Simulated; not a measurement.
A generator proposed this cell of CF₂.

```cif
data_structure
_symmetry_space_group_name_H-M 'Fm-3m'
_symmetry_Int_Tables_number 225
_cell_length_a 5.1720
_cell_length_b 5.1720
_cell_length_c 5.1720
_cell_angle_alpha 90.000
_cell_angle_beta 90.000
_cell_angle_gamma 90.000
_cell_volume 138.35
loop_
_atom_site_label
_atom_site_type_symbol
_atom_site_symmetry_multiplicity
_atom_site_Wyckoff_symbol
_atom_site_fract_x
_atom_site_fract_y
_atom_site_fract_z
_atom_site_occupancy
C1 C 4 a 0.00000 0.00000 0.00000 1
F1 F 8 c 0.25000 0.75000 0.75000 1
```

These are results of an electronic-structure code, DFT PBE+D3(BJ), scalar-relativistic, plane waves, PAW, not measurements. Cutoff 420 eV; k points 6×6×6 on the computed 3-atom cell (Γ-centred); Gaussian smearing, width 0.10 eV; no spin polarisation.

Formation energies are uncorrected and refer to the elements' standard structures at the same level (F₂ as a molecule).

Task: How far from equilibrium is it?

Result: The pressure is -13.9 GPa (it wants to contract), the largest force is 0.00 eV/Å (symmetry fixes the atoms), and the energy is +1.01 eV/atom against the elements. The shortest distance is 2.24 Å.

Task: Is it a good guess?

Result: A fair one: relaxing gains about 0.09 eV/atom in 8 ionic steps and ends at +0.918 eV/atom on the finer mesh. The symmetry stays Fm-3m (No. 225). The volume per atom shrinks by 15.6 %, from 11.5 to 9.7 Å³. The shortest distance goes from 2.24 Å (C–F) to 2.12 Å (C–F). Conventional cell: a = 4.887 Å. C is surrounded by 8 F at 2.12 Å (long against the sum of covalent radii); F has 4 C at 2.12 Å and 6 F at 2.44 Å (long against the sum of covalent radii).

The last run used a 10×10×10 mesh for its 3-atom cell and Gaussian smearing of 0.02 eV. The relaxation can't lower the symmetry of the start, and the grade says only how near the guess is to its own end. A structure relaxed within its symmetry needn't be a true minimum. Another cell of CF2 relaxed alike, in Cmcm, lies 2.28 eV/atom lower, so this cell isn't the stable form at this level.

Wall-clock times, where recorded: PBE+D3(BJ) single point (3 atoms), 1.1 s; PBE+D3(BJ) cell relaxation (3 runs, 3 to 6 atoms), 4.8 s to 2.3 min each. They ran on one thread of Intel Xeon at 2.5 GHz (Skylake/Cascade Lake). Launch command: `dft run input.yaml --threads 1 --pin off --max-ram 2560MiB --backend cpu --events-out ev --progress --plain --runs-dir out`. The times give a sense of scale, and aren't a controlled comparison. The hosts were shared with other jobs. The program was a development build.
